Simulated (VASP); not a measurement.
# ZnSe: band structure

ZnSe, F-43m (no. 216), 2 atoms in the cell. TB-mBJ; PAW potentials Se, Zn (PBE set).

What the run is for: bands; k points a path segment: 32; Route: KPOINTS_OPT.

## Input

INCAR.step1:
```
ISMEAR = 0
SIGMA = 0.03
LWAVE = T
LCHARG = F
NBANDS = 31
PREC = Accurate
LASPH = T
LREAL = F
ALGO = Normal
EDIFF = 1E-7
NELM = 120
GGA_COMPAT = F
ENCUT = 550
EFERMI = MIDGAP
GGA = PE
```

INCAR.step2, as INCAR.step1 but for:
```
- LWAVE = T
- GGA = PE
+ METAGGA = MBJ
+ LWAVE = F
+ LMIXTAU = T
+ ISTART = 1
```

KPOINTS:
```
Automatic mesh
0
Gamma
  9 9 9
  0 0 0
```

KPOINTS_OPT:
```
path GXWKGLUWLK,UX
32
line-mode
reciprocal
 0.0000000000  0.0000000000  0.0000000000  G
 0.5000000000  0.0000000000  0.5000000000  X

 0.5000000000  0.0000000000  0.5000000000  X
 0.5000000000  0.2500000000  0.7500000000  W

 0.5000000000  0.2500000000  0.7500000000  W
 0.3750000000  0.3750000000  0.7500000000  K

 0.3750000000  0.3750000000  0.7500000000  K
 0.0000000000  0.0000000000  0.0000000000  G

 0.0000000000  0.0000000000  0.0000000000  G
 0.5000000000  0.5000000000  0.5000000000  L

 0.5000000000  0.5000000000  0.5000000000  L
 0.6250000000  0.2500000000  0.6250000000  U

 0.6250000000  0.2500000000  0.6250000000  U
 0.5000000000  0.2500000000  0.7500000000  W

 0.5000000000  0.2500000000  0.7500000000  W
 0.5000000000  0.5000000000  0.5000000000  L

 0.5000000000  0.5000000000  0.5000000000  L
 0.3750000000  0.3750000000  0.7500000000  K

 0.6250000000  0.2500000000  0.6250000000  U
 0.5000000000  0.0000000000  0.5000000000  X
```

POSCAR:
```
ZnSe
1.0
    0.0000000000      2.8338000000      2.8338000000
    2.8338000000      0.0000000000      2.8338000000
    2.8338000000      2.8338000000      0.0000000000
Se Zn
1 1
Direct
    0.7500000000      0.7500000000      0.7500000000
    0.0000000000      0.0000000000      0.0000000000
```

Commands (each step's output is kept before the next begins):
```
cat potpaw_PBE.64/Se/POTCAR potpaw_PBE.64/Zn/POTCAR > POTCAR
cp INCAR.step1 INCAR
mpirun -np 1 vasp_std > vasp.out
cp INCAR.step2 INCAR
mpirun -np 1 vasp_std > vasp.out
```

## Result

- Smallest gap over path and mesh (eV): 2.761
- Fermi level (eV): 3.223

VASP 6.6.1 took 315 s on 1 core (Intel Xeon Platinum 8375C @ 2.90GHz (Ice Lake)), a shared host.
